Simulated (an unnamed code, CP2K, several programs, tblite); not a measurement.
Energy against volume for MgBr₂ (anatase), at fixed shape and fractional coordinates, computed by several methods (PBE and r2SCAN, where shown, with plane waves in the unnamed code); the cell shown is that of r2SCAN. With free coordinates or axes held, a curve is too stiff, and on another method's shape its minimum isn't the method's own volume. Space group I4_1/amd (No. 141), tetragonal; conventional cell a = 5.422 Å, c = 11.332 Å, 27.76 Å³ an atom. Mg is surrounded by 6 Br at 2.60–2.72 Å; Br is surrounded by 3 Mg at 2.60–2.72 Å. No spin polarisation and no zero-point or thermal motion; the cell was built from a prototype and may be hypothetical. Energies count from each curve's lowest point; fits are third-order Birch-Murnaghan.

```yaml
crystal:
  lattice:
    - [-2.71090, 2.71090, 5.66611]
    - [2.71090, -2.71090, 5.66611]
    - [2.71090, 2.71090, -5.66611]
  atoms:
    - { symbol: Mg, position: [0.75000, 0.25000, 0.50000] }
    - { symbol: Mg, position: [0.00000, 0.00000, 0.00000] }
    - { symbol: Br, position: [0.52019, 0.02019, 0.50000] }
    - { symbol: Br, position: [0.77019, 0.77019, 0.00000] }
    - { symbol: Br, position: [0.22981, 0.22981, 0.00000] }
    - { symbol: Br, position: [0.97981, 0.47981, 0.50000] }
```

Problem. GFN2-xTB (tblite), on the shape of the cell shown, as a cluster of 48 atoms at the zone centre, gives

| V (Å³/atom) | E (meV/atom) |
| --- | --- |
| 24.429 | 93.93 |
| 26.095 | 36.60 |
| 27.760 | 7.69 |
| 29.426 | 0.00 |
| 31.091 | 8.55 |

What equilibrium volume and bulk modulus follow?

Solution. V₀ = 29.30 Å³ an atom and B₀ = 28 GPa.

r2SCAN, on the shape of its own relaxed cell:
```csv
V (Å³/atom),E (meV/atom)
26.095,13.28
26.927,3.14
27.760,0.00
28.593,2.83
29.426,10.73
```
V₀ = 27.76 Å³ an atom and B₀ = 38 GPa.

GFN1-xTB (tblite), on the shape of the cell shown, as a cluster of 48 atoms at the zone centre:
```
V (Å³/atom)  E (meV/atom)
     24.429         67.68
     26.095         16.55
     27.760          0.00
     29.426          7.19
     31.091         30.82
```
V₀ = 27.99 Å³ an atom and B₀ = 36 GPa.

PBE/DZVP (CP2K), on the shape of the cell shown:

| V (Å³/atom) | E (meV/atom) |
| --- | --- |
| 24.429 | 121.41 |
| 26.095 | 41.29 |
| 27.760 | 16.64 |
| 29.426 | 0.00 |
| 31.091 | 3.17 |

The points scatter about a smooth fit, so no fit is quoted.

light PBE (260 eV, its own mesh), on the shape of the cell shown:
```csv
V (Å³/atom),E (meV/atom)
25.539,41.21
26.650,14.72
27.760,2.95
28.871,0.00
29.981,7.87
31.091,21.48
```
The points scatter about a smooth fit, as a low cutoff and a light mesh can make them, so no fit is quoted.

Wall-clock times, where recorded: PBE single point in the unnamed code (6 runs, 6 atoms), 0.99 to 1.4 s each on 2 threads; r2SCAN single point in the unnamed code (5 runs, 6 atoms), 8.1 to 9.6 s each on 2 threads. They ran on Arm Neoverse V2. The hosts were shared, so the times are rough. The unnamed code was a development build.
